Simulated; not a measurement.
Computed with DFT PBE, scalar-relativistic, plane waves, PAW. Cutoff 420 eV, Γ-centred meshes of about 0.25 Å⁻¹ or finer for metals and 0.3 Å⁻¹ for insulators (2π included), Gaussian smearing. These runs have no spin polarisation.

A search over trial structures of Mg2Ti2O3 gave this relaxed cell.

```
CELL_PARAMETERS angstrom
1.47137 0.84950 10.02952
-1.47137 0.84950 10.02952
0.00000 -1.69899 10.02952
ATOMIC_POSITIONS crystal
Mg 0.62553 0.62553 0.62553
Mg 0.37447 0.37447 0.37447
Ti 0.87106 0.87106 0.87106
Ti 0.12894 0.12894 0.12894
O 0.25190 0.25190 0.25190
O 0.74810 0.74810 0.74810
O 0.00000 0.00000 0.00000
```

Problem. Is it a true minimum?

Solution. As far as tested, yes. The phonons at Γ show no imaginary mode. (Phonon run: 12×12×12 k mesh, Gaussian smearing of 0.10 eV.) After random moves of the atoms it relaxes back. Other q points weren't tested. The optical modes at Γ run from 104 to 649 cm⁻¹. Around Mg lie 6 O at 2.09–2.10 Å, 9 Mg at 2.94–3.00 Å and 3 Ti at 3.14 Å; around Ti lie 3 O at 2.22 Å, 9 Ti at 2.84–2.94 Å and 3 Mg at 3.14 Å; O on a site of symmetry 3m has 3 Mg at 2.09 Å and 3 Ti at 2.22 Å; O on a site of symmetry -3m is surrounded by 6 Mg at 2.10 Å.

Phonons of metals hang on the k mesh and the smearing.

Wall times, where recorded: PBE cell relaxation (7 atoms), 74 s on one thread; PBE phonon run, 15 min on 3 threads. They ran on Intel Xeon 6975P-C (Granite Rapids). The times give a sense of scale, and aren't a controlled comparison. The hosts were shared, so the times are rough. The program was a development build.
